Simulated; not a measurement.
Calculated with an electronic-structure code: Yb₂SeO₂, settings compared

The command:

```bash
dft run input.yaml --threads 1 --pin off --max-ram 2560MiB --backend cpu --events-out ev --progress --plain --runs-dir out
```

The input file (plane waves):

```yaml
crystal:
  lattice:
    - [1.872603, 3.243441, 0.0]
    - [-1.872603, 3.243441, 0.0]
    - [0.0, 0.0, 6.555491]
  atoms:
    - { symbol: Yb, position: [0.3333, 0.3334, 0.29] }
    - { symbol: Yb, position: [0.6667, 0.6666, 0.71] }
    - { symbol: O, position: [0.3333, 0.3334, 0.62] }
    - { symbol: O, position: [0.6667, 0.6666, 0.38] }
    - { symbol: Se, position: [0.0, 0.0, 0.0] }
  symmetry: { tolerance: 0.0003 }
kpoints:
  mp_grid: { grid: [6, 6, 3], shift: [0, 0, 0] }
magnetization:
  spin_polarized: false
scf:
  occupations: { method: fermi_dirac }
hamiltonian:
  pseudopotentials: { kind: paw }
  xc: pbe
basis:
  ecutwfc: 420
output:
  forces: true
  stress: true
  eigenvalues: true
  write_density: true
  write_potential: true
  elf: true
  volumetric_format: npy
```

Origin of the cell: a known structure type with other elements, at an estimated volume, so it need not be a known compound.

The smearing width isn't typed, so it takes its default of 0.1 eV.

Output of this run (shortened):

```
Warning: the atoms were moved onto the symmetric positions of the space group found under crystal.symmetry.tolerance 3.0e-4 (fractional; no operation is sought that the atoms, as they stand i […]
Pseudopotentials: kind: paw
Pseudopotential: Yb, paw, valence charge 24, recommended cutoff 420 eV (normal), Yb.paw
Pseudopotential: O, paw, valence charge 6, recommended cutoff 420 eV (normal), O.paw
Pseudopotential: Se, paw, valence charge 16, recommended cutoff 420 eV (normal), Se.paw
Functional definition: PBE
  exchange = pbe_x(kappa = kappa, mu = beta*pi^2/3)
  correlation = pbe_c(beta = beta)
Crystal: 5 atoms, lattice volume = 79.632 Å³
Basis set: ecut = 420 eV, 1581 PW (Γ), exchange–correlation on 54×54×90 points (8 copies of the dense FFT grid, shifted against one another)
Bands: 46, of which v1, the nominal top of the filled ones, is band 38 counted from 1 (37 counted from 0)
Symmetry: 12 space group operations
[… 8 lines left out …]
Initial density: superposition of atomic densities (neutral atoms: chi_scale 0, normalization atom), corrected by the library's trained network
Functional: x = pbe(κ = 0.804, μ = 0.219515), c = pbe(β = 0.066725)
SCF iter   1: F=—  HF=-34201.609772 eV  Δρ=4.25e-3  dr2=1.19e-2  defer=12
SCF iter   2: F=—  HF=-34201.606777 eV  Δρ=4.62e-3  dr2=9.95e-3  defer=14
SCF iter   3: F=—  HF=-34201.607630 eV  Δρ=4.82e-3  dr2=6.07e-3  defer=14
SCF iter   4: F=—  HF=-34201.603415 eV  Δρ=8.70e-4  dr2=6.71e-4  defer=14
SCF iter   5: F=—  HF=-34201.603508 eV  Δρ=1.43e-3  dr2=1.54e-3  defer=14  recentre
SCF iter   6: F=—  HF=-34201.603350 eV  Δρ=5.14e-4  dr2=1.94e-4  defer=14
SCF iter   7: F=—  HF=-34201.603328 eV  Δρ=9.48e-5  dr2=5.23e-6  defer=14
SCF iter   8: F=—  HF=-34201.603201 eV  Δρ=8.51e-5  dr2=7.05e-6  defer=14
SCF iter   9: F=—  HF=-34201.603201 eV  Δρ=2.94e-5  dr2=1.41e-6  defer=14
SCF iter  10: F=—  HF=-34201.603201 eV  Δρ=1.02e-5  dr2=1.60e-7  defer=14
SCF iter  11: F=-34201.603201 eV  HF=-34201.603201 eV  Δρ=3.55e-6  dr2=1.22e-8
SCF 1 converged in 11 iterations: F = -34201.603201 eV  dr2 = 1.22e-8
SCF converged after 11 iterations
Free energy (F): -34201.603201 eV
Harris-Foulkes:  -34201.603201 eV  (|F-HF|=1.26e-8)
Internal energy: -34201.195190 eV  (E = F + TS)
E sigma→0 (E₀):  -34201.399195 eV
Entropy (-TS):   -0.408011 eV (-81.602 meV/atom)
Fermi energy:    12.938299 eV
--- Per-component energies (eV) ---
  E_band       = -111.036511
  E_kinetic    = 1213.067271
  E_local      = -13778.442422  (includes V_loc(G=0)·N_el)
  E_nonlocal   = 530.239776
  E_hartree    = 6096.825385
  E_xc         = -596.354546
  E_vxc        = -716.934959  (∫ρ·V_xc dr)
  E_paw        = -16894.450357  (= ΣΔE_a)
  E_vpaw       = 447.386196  (= ΣTr[D̂ρ^β])
  E_aug_tail   = 0.004331  (compensation charges beyond the density's cutoff)
  E_ewald      = -10772.084627
  E_smearing   = -0.408011  (= −TS)
  Σ components = -34201.603201   (vs F -34201.603201, Δ=0.00e0)
--- Forces (eV/Å), atoms counted from 1 ---
  atom   1  Yb     0.000000     0.000000     0.244265
  atom   2  Yb     0.000000     0.000000    -0.244265
  atom   3  O      0.000000     0.000000     1.025646
  atom   4  O     -0.000000    -0.000000    -1.025646
  atom   5  Se     0.000000     0.000000     0.000000
  max |Σ_I F_I| component: 2.22e-16 eV/Å
--- Stress (GPa, compression-positive) ---
        5.807662       0.000000       0.000000
        0.000000       5.807662       0.000000
        0.000000      -0.000000      12.753789
  P = ⅓ Tr σ = 8.1230 GPa (81.230 kbar)
```

The same input was run again with these changes:

1. `basis.ecutwfc` 420 → "33.1 Ry"; `scf.occupations.method` fermi_dirac → gaussian; `scf.occupations.width` default → 0.01
2. `scf.occupations.method` fermi_dirac → tetrahedron_uncorrected
3. `scf.occupations.width` default → 0.025; `scf.occupations.method` fermi_dirac → gaussian
4. `scf.convergence.dr2_threshold` default → 0.0001

```
 run        end  SCF iterations  P (GPa)  max force component (eV/Å)  gap on mesh (eV)  moment (μB)  ΔE(σ→0) (meV/atom)
base  converged              11     8.12                       1.026              none            –                   0
   1  converged              25     7.74                       1.089              none            –                4.56
   2  converged              19     7.83                       1.076              none            –                8.74
   3  converged              21     7.75                       1.088              none            –                6.19
   4  converged               7     8.12                       1.025              none            –                0.01
```

Energies are compared only where functional, datasets, charge and starting cell are the same.

Caveats of the base run: f shells without a U or exact exchange are poorly placed; no spin polarisation, so a magnetic state may lie lower; no spin-orbit coupling, though heavy elements are present; the k mesh is coarse if the cell is a metal.

Run 4: the SCF threshold is loose for forces.

The base run took 6.4 s of wall time on 1 CPU thread(s) of a shared host, from the program's own first density.
